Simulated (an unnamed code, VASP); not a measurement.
# WS2: VASP beside the unnamed code, part 2 of 2

One calculation is typed for both programs; each brings its own data sets. How far apart do they land? The structure shown is the end of the unnamed-code relaxation below.

VASP 6.6.1 and the unnamed code.

So far: Set-up; the unnamed code: relaxation, PBE with D3(BJ).

## Step 3: VASP: single point, PBE with D3(BJ)

Level of this step: PBE with D3(BJ), no spin polarisation; plane waves and PAW (W, S) (VASP).

The same cell, functional, mesh and smearing now go to VASP, with its own data sets.

Lines of VASP's logs that name or quote its potential files are left out.

INCAR

```
SYSTEM = WS2
PREC = Accurate
ENCUT = 600
EDIFF = 1E-06
NELM = 120
ISMEAR = -1
SIGMA = 0.02
LREAL = .FALSE.
ALGO = Normal
GGA = PE
IVDW = 12
NBANDS = 60
LASPH = .TRUE.
LORBIT = 11
LWAVE = .FALSE.
LCHARG = .FALSE.
ISIF = 2
GGA_COMPAT = .FALSE.
EFERMI = MIDGAP
KPAR = 4
```

POSCAR

```
WS2
1.0
    3.1552421370      0.0000000000      0.0000000000
   -1.5776210685      2.7325198457      0.0000000000
    0.0000000000      0.0000000000     42.7883650000
W S
5 10
Direct
    0.6666666624      0.3333333376      0.2160224472
    0.3333333291      0.6666666709      0.3580841930
    0.6666666624      0.3333333376      0.5000000000
    0.3333333291      0.6666666709      0.6419158070
    0.6666666624      0.3333333376      0.7839775528
    0.3333333291      0.6666666709      0.1791639188
    0.3333333291      0.6666666709      0.2528318378
    0.3333333291      0.6666666709      0.4632054453
    0.6666666624      0.3333333376      0.3212877757
    0.3333333291      0.6666666709      0.5367945547
    0.6666666624      0.3333333376      0.3948786056
    0.3333333291      0.6666666709      0.7471681622
    0.6666666624      0.3333333376      0.6051213944
    0.3333333291      0.6666666709      0.8208360812
    0.6666666624      0.3333333376      0.6787122243
```

KPOINTS

```
Automatic mesh
0
Gamma
12 12 1
0 0 0
```

The projector-augmented-wave data sets are W and S (PBE family, release 64).

Command:

```bash
> mpirun -np 4 vasp_std
```

Numbers of over 12 decimals in the logs are rounded to 6 here.

Output:

```text
[banner, memory and clock lines left out]
running    4 mpi-ranks, on    1 nodes
 distrk:  each k-point on    1 cores,    4 groups
 distr:  one band on    1 cores,    1 groups

 POSCAR found type information on POSCAR W S
 POSCAR found :  2 types and      15 ions
 LDA part: xc-table for (Slater+PW92), standard interpolation
 POSCAR, INCAR and KPOINTS ok, starting setup
 FFT: planning ... GRIDC
 FFT: planning ... GRID_SOFT
 FFT: planning ... GRID
 WAVECAR not read
 entering main loop
       N       E                     dE             d eps       ncg     rms          rms(c)
DAV:   1     0.623671269716E+03    0.62367E+03   -0.41318E+04  2280   0.144E+03
DAV:   2    -0.553392852565E+02   -0.67901E+03   -0.64803E+03  3088   0.301E+02
DAV:   3    -0.122357244866E+03   -0.67018E+02   -0.65944E+02  2776   0.923E+01
DAV:   4    -0.125317802451E+03   -0.29606E+01   -0.29408E+01  3312   0.193E+01
DAV:   5    -0.125404762683E+03   -0.86960E-01   -0.86754E-01  3264   0.330E+00    0.627E+01
DAV:   6    -0.119364296265E+03    0.60405E+01   -0.26845E+01  3324   0.168E+01    0.284E+01
DAV:   7    -0.118676586978E+03    0.68771E+00   -0.88002E+00  2968   0.113E+01    0.137E+01
DAV:   8    -0.118342209996E+03    0.33438E+00   -0.11718E+00  3052   0.442E+00    0.248E+00
DAV:   9    -0.118324967617E+03    0.17242E-01   -0.23140E-01  3104   0.166E+00    0.996E-01
DAV:  10    -0.118320407902E+03    0.45597E-02   -0.50373E-02  3092   0.882E-01    0.817E-01
DAV:  11    -0.118319581647E+03    0.82625E-03   -0.11384E-02  2996   0.405E-01    0.206E-01
DAV:  12    -0.118319355633E+03    0.22601E-03   -0.22057E-03  3040   0.194E-01    0.141E-01
DAV:  13    -0.118319342812E+03    0.12820E-04   -0.20610E-04  3336   0.491E-02    0.104E-01
DAV:  14    -0.118319361630E+03   -0.18817E-04   -0.15394E-05  3112   0.151E-02    0.692E-02
[...]
DAV:  21    -0.118319546234E+03   -0.93232E-05   -0.27149E-07  1564   0.216E-03    0.248E-03
DAV:  22    -0.118319553038E+03   -0.68045E-05   -0.11974E-06  1816   0.224E-03    0.153E-03
DAV:  23    -0.118319557838E+03   -0.47994E-05   -0.10116E-07  1620   0.993E-04    0.130E-03
DAV:  24    -0.118319565822E+03   -0.79842E-05   -0.23096E-07  1760   0.895E-04    0.805E-04
DAV:  25    -0.118319569353E+03   -0.35314E-05   -0.75599E-08  1576   0.594E-04    0.103E-03
DAV:  26    -0.118319571249E+03   -0.18962E-05   -0.48438E-08  1500   0.452E-04    0.368E-04
DAV:  27    -0.118319572672E+03   -0.14232E-05   -0.63973E-08  1612   0.373E-04    0.251E-04
DAV:  28    -0.118319572906E+03   -0.23378E-06   -0.11312E-08  1368   0.209E-04
   1 F= -.12444951E+03 E0= -.12444951E+03  d E =-.461317E-12
```

OUTCAR, selected parts (step 3):

```text
ion  position               nearest neighbor table
   1  0.667  0.333  0.216-   7 2.41   7 2.41   7 2.41   6 2.41   6 2.41   6 2.41
   2  0.333  0.667  0.358-  11 2.41  11 2.41  11 2.41   9 2.41   9 2.41   9 2.41
   3  0.667  0.333  0.500-   8 2.41  10 2.41   8 2.41  10 2.41   8 2.41  10 2.41
   4  0.333  0.667  0.642-  13 2.41  13 2.41  13 2.41  15 2.41  15 2.41  15 2.41
   5  0.667  0.333  0.784-  12 2.41  12 2.41  12 2.41  14 2.41  14 2.41  14 2.41
   6  0.333  0.667  0.179-   1 2.41   1 2.41   1 2.41
   7  0.333  0.667  0.253-   1 2.41   1 2.41   1 2.41
   8  0.333  0.667  0.463-   3 2.41   3 2.41   3 2.41
   9  0.667  0.333  0.321-   2 2.41   2 2.41   2 2.41
  10  0.333  0.667  0.537-   3 2.41   3 2.41   3 2.41
  11  0.667  0.333  0.395-   2 2.41   2 2.41   2 2.41
  12  0.333  0.667  0.747-   5 2.41   5 2.41   5 2.41
  13  0.667  0.333  0.605-   4 2.41   4 2.41   4 2.41
  14  0.333  0.667  0.821-   5 2.41   5 2.41   5 2.41
  15  0.667  0.333  0.679-   4 2.41   4 2.41   4 2.41

  LATTYP: Found a hexagonal cell.
 ALAT       =     3.1552421370
 C/A-ratio  =    13.5610400540

 Subroutine GETGRP returns: Found 12 space group operations
 (whereof 12 operations were pure point group operations)

The static configuration has the point symmetry D_3h.

 Found     19 irreducible k-points:

   k-points           NKPTS =     19   k-points in BZ     NKDIM =     19   number of bands    NBANDS=     60

   dimension x,y,z NGX =    28 NGY =   28 NGZ =  350
   dimension x,y,z NGXF=    56 NGYF=   56 NGZF=  700

   ENCUT  =  600.0 eV  44.10 Ry    6.64 a.u.   6.30  6.30 85.46*2*pi/ulx,y,z

   NELECT =      90.0000    total number of electrons

 k-points in reciprocal lattice and weights: Automatic mesh
   0.00000000  0.00000000  0.00000000       0.007
   0.08333333  0.00000000  0.00000000       0.042
   0.16666667 -0.00000000  0.00000000       0.042
   0.25000000 -0.00000000  0.00000000       0.042
   0.33333333 -0.00000000  0.00000000       0.042
   0.41666667  0.00000000  0.00000000       0.042
   0.50000000 -0.00000000  0.00000000       0.021
   0.08333333  0.08333333  0.00000000       0.042
   0.16666667  0.08333333  0.00000000       0.083
[...]
0.33333333  0.25000000  0.00000000       0.083
   0.33333333  0.33333333  0.00000000       0.014

 average (electrostatic) potential at core
       1 -43.1154       2 -43.1160       3 -43.1161       4 -43.1160       5 -43.1154
       6 -88.8926       7 -88.9126       8 -88.9199       9 -88.9195      10 -88.9199
      11 -88.9197      12 -88.9126      13 -88.9197      14 -88.8926      15 -88.9195

 E-fermi :   3.6838

 k-point     1 :       0.0000    0.0000    0.0000
  band No.  band energies     occupation
    ...
     41       2.0701      2.00000
     42       2.4791      2.00000
     43       2.8133      2.00000
     44       3.0431      2.00000
     45       3.1750      2.00000
     46       5.4841      0.00000
     47       5.4848      0.00000
     48       5.4851      0.00000
     49       5.4860      0.00000
     50       5.4929      0.00000
    ...

 k-point     2 :       0.0833    0.0000    0.0000
  band No.  band energies     occupation
    ...
     41       2.0742      2.00000
     42       2.4263      2.00000
     43       2.6882      2.00000
     44       2.8560      2.00000
     45       2.9457      2.00000
     46       5.3691      0.00000
     47       5.3751      0.00000
     48       5.3945      0.00000
     49       5.4001      0.00000
     50       5.4095      0.00000
    ...

 k-point     3 :       0.1667   -0.0000    0.0000
  band No.  band energies     occupation
    ...
     41       1.9796      2.00000
     42       2.1440      2.00000
     43       2.2556      2.00000
     44       2.3086      2.00000
     45       2.3269      2.00000
     46       4.7909      0.00000
     47       4.8763      0.00000
     48       5.0128      0.00000
     49       5.1647      0.00000
     50       5.1727      0.00000
    ...

 Edisp (eV)   -6.12993

  Total      -1.14711    -1.14711    -0.98264     0.00000    -0.00000     0.00000
  in kB      -4.98188    -4.98188    -4.26758     0.00000    -0.00000     0.00000
  external pressure =       -4.74 kB  Pullay stress =        0.00 kB

  energy-cutoff  :      600.00
  volume of cell :      368.91
      direct lattice vectors                 reciprocal lattice vectors
     3.155242137  0.000000000  0.000000000     0.316932887  0.182981288  0.000000000
    -1.577621069  2.732519846  0.000000000     0.000000000  0.365962575  0.000000000
     0.000000000  0.000000000 42.788365000     0.000000000  0.000000000  0.023370839

 POSITION                                       TOTAL-FORCE (eV/Angst)
 -----------------------------------------------------------------------------------
      1.57762      0.91084      9.24325         0.000000     -0.000000     -0.004507
     -0.00000      1.82168     15.32184         0.000000     -0.000000     -0.000499
      1.57762      0.91084     21.39418         0.000000     -0.000000      0.000000
     -0.00000      1.82168     27.46653         0.000000     -0.000000      0.000499
      1.57762      0.91084     33.54512         0.000000     -0.000000      0.004507
     -0.00000      1.82168      7.66613        -0.000000     -0.000000      0.059612
     -0.00000      1.82168     10.81826        -0.000000      0.000000     -0.055288
     -0.00000      1.82168     19.81980        -0.000000      0.000000      0.056824
      1.57762      0.91084     13.74738        -0.000000      0.000000      0.056887
     -0.00000      1.82168     22.96856        -0.000000      0.000000     -0.056824
      1.57762      0.91084     16.89621         0.000000     -0.000000     -0.056267
     -0.00000      1.82168     31.97010        -0.000000      0.000000      0.055288
      1.57762      0.91084     25.89216         0.000000     -0.000000      0.056267
     -0.00000      1.82168     35.12223        -0.000000     -0.000000     -0.059612
      1.57762      0.91084     29.04099        -0.000000      0.000000     -0.056887
 -----------------------------------------------------------------------------------
    total drift:                                0.000107     -0.000061     -0.000000

  FREE ENERGIE OF THE ION-ELECTRON SYSTEM (eV)
  ---------------------------------------------------
  free  energy   TOTEN  =      -124.4495073901 eV

  energy  without entropy=     -124.4495073901  energy(sigma->0) =     -124.44950739

 total charge
# of ion       s       p       d       tot
------------------------------------------
    1        0.567   0.717   4.250   5.534
    2        0.568   0.717   4.255   5.540
    3        0.568   0.717   4.255   5.540
    4        0.568   0.717   4.255   5.540
    5        0.567   0.717   4.250   5.534
    6        1.359   2.362   0.000   3.721
    7        1.361   2.362   0.000   3.723
    8        1.361   2.362   0.000   3.723
    9        1.361   2.362   0.000   3.723
   10        1.361   2.362   0.000   3.723
   11        1.361   2.362   0.000   3.723
   12        1.361   2.362   0.000   3.723
   13        1.361   2.362   0.000   3.723
   14        1.359   2.362   0.000   3.721
   15        1.361   2.362   0.000   3.723
--------------------------------------------------
tot         16.445  27.203  21.265  64.913

[... 3 further parts left out ...]
```

This run has no spin polarisation, so a moment on W, if there is one, isn't seen. The data set W keeps the semicore shell frozen, which is cheaper and a little less accurate.

## Step 4: Differences

Known differences besides the potentials themselves: the data sets hold 130 valence electrons in the unnamed code (on its PAW soft_1 files) and 90 in VASP. Total energies have different zeros and are not compared.

Both answers:

| quantity | unnamed code | VASP | difference |
| --- | --- | --- | --- |
| pressure (GPa) | -0.01 | -0.47 | +0.47 |
| gap on the k mesh (eV) | 0.994 | 1.018 | -0.024 |

Forces on 8 of the 15 atoms, those with the largest forces and the largest differences (eV/Å; atoms numbered as in POSCAR):

| atom | unnamed code x, y, z | VASP x, y, z |
| --- | --- | --- |
| S6 | 0.000, 0.000, 0.002 | 0.000, 0.000, 0.060 |
| S8 | 0.000, 0.000, 0.001 | 0.000, 0.000, 0.057 |
| S9 | 0.000, 0.000, 0.000 | 0.000, 0.000, 0.057 |
| S10 | 0.000, 0.000, -0.001 | 0.000, 0.000, -0.057 |
| S11 | 0.000, 0.000, 0.000 | 0.000, 0.000, -0.056 |
| S12 | 0.000, 0.000, -0.002 | 0.000, 0.000, 0.055 |
| S14 | 0.000, 0.000, -0.002 | 0.000, 0.000, -0.060 |
| S15 | 0.000, 0.000, 0.000 | 0.000, 0.000, -0.057 |

The forces differ by 27 meV/Å r.m.s., where the r.m.s. force is 0.001 eV/Å in the unnamed code and 0.027 eV/Å in VASP: the atoms lie near their places of rest in the unnamed code, so a percentage would say little (all taken over all components). A gap on the mesh is an upper bound, since the band edges may lie between its points; neither run holds spin-orbit coupling, which can move the band edges of a compound of W. Where the cell holds vacuum, a pressure given here is an average over it and none of the material.

## Step 5: Other set-ups

Further runs change the set-up of one program: the unnamed code's method, potentials or start, or VASP's data sets, cutoff or form of LDA. The table gives the unnamed code less VASP for each quantity, since a change that brings one quantity closer may part another.

| run | r.m.s. force difference (meV/Å) | pressure (GPa) | gap on the k mesh (eV) |
| --- | --- | --- | --- |
| as above | 27 | 0.47 | -0.024 |
| VASP with the data sets W_sv and S and a cutoff of 500 eV | 1.6 | 0.033 | -0.016 |

## Step 6: What came out

| Quantity | Value |
| --- | --- |
| r.m.s. force difference (single point, PBE with D3(BJ)) | 27 meV/Å |

The r.m.s. force difference is 27 meV/Å (single point, PBE with D3(BJ)), beyond the 12 meV/Å picked in this series as the mark of a large difference. The data sets hold unlike numbers of valence electrons (130 in the unnamed code and 90 in VASP), so part of the differences may come from the potentials. Single point, PBE with D3(BJ), VASP with the data sets W_sv and S and a cutoff of 500 eV: r.m.s. force difference goes from 27 to 1.6 meV/Å; the difference in pressure goes from 0.47 to 0.033 GPa; the difference in gap on the k mesh goes from -0.024 to -0.016 eV. Such differences can come from data sets, numerical settings and the points named under the comparisons, not from the functional's error against experiment.

[Lines on the potential files, build, host, timing and source positions are cut from VASP's logs without a mark.]

[Logs are printed without paths, hosts, clocks, repeated set-up lines and the standing remarks that a program may print on its own settings, such as how far it seeks lower states.]

[Hosts, paths, dates, database ids (printed as entryN), source tags and the programs' standing remarks are cut or masked in the printed files.]

[VASP runs that did not converge can be left out without a line of their own.]
